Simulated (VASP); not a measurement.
Crystal: BiPt.

```
Bi Pt
1.0
     0.00000    2.81222    2.81222
     2.81222    0.00000    2.81222
     2.81222    2.81222    0.00000
Bi Pt
1 1
Direct
  0.50000 0.50000 0.50000
  0.00000 0.00000 0.00000
```

The cell was built by a generator and needn't be a form met in nature.

```yaml
Program: VASP 6.6.1
Task: relaxation of cell and atoms
Functional: PBE
Potentials_or_basis: VASP PAW PBE potentials, release 64 (Bi_d, Pt)
Cutoff: 600 eV
k_mesh: 8 × 8 × 8
Occupations: methfessel-paxton, width 0.1 eV
Spin: no spin polarisation
```

At the start: pressure 6.8 GPa; volume 22.24 Å³/atom.

Q: Where does the relaxation end?

A: Over 3 steps the energy falls by 27.6 meV/atom and the volume is 23.66 Å³/atom (+6.4 %); space group Fm-3m (No. 225, to 0.05 Å).

Step by step:
| step | energy change (eV) | largest force (eV/Å) | pressure (GPa) | volume (Å³) |
| --- | --- | --- | --- | --- |
| 1 | 0.0000 | 0.0000 | 6.83 | 44.48 |
| 2 | 0.0156 | 0.0000 | -5.95 | 50.87 |
| 3 | -0.0551 | 0.0000 | -0.06 | 47.31 |

Final structure:
```
CELL_PARAMETERS angstrom
0.00000 2.87068 2.87068
2.87068 0.00000 2.87068
2.87068 2.87068 0.00000
ATOMIC_POSITIONS crystal
Bi 0.50000 0.50000 0.50000
Pt 0.00000 0.00000 0.00000
```

Run time: the PBE cell relaxation behind this (2 atoms in its input) took 20 s of wall time on one MPI rank of Intel Xeon 6975P-C (Granite Rapids). Launch command: `mpirun -np 1 vasp_std > vasp.out`. The host was shared with other jobs, which can slow a run.
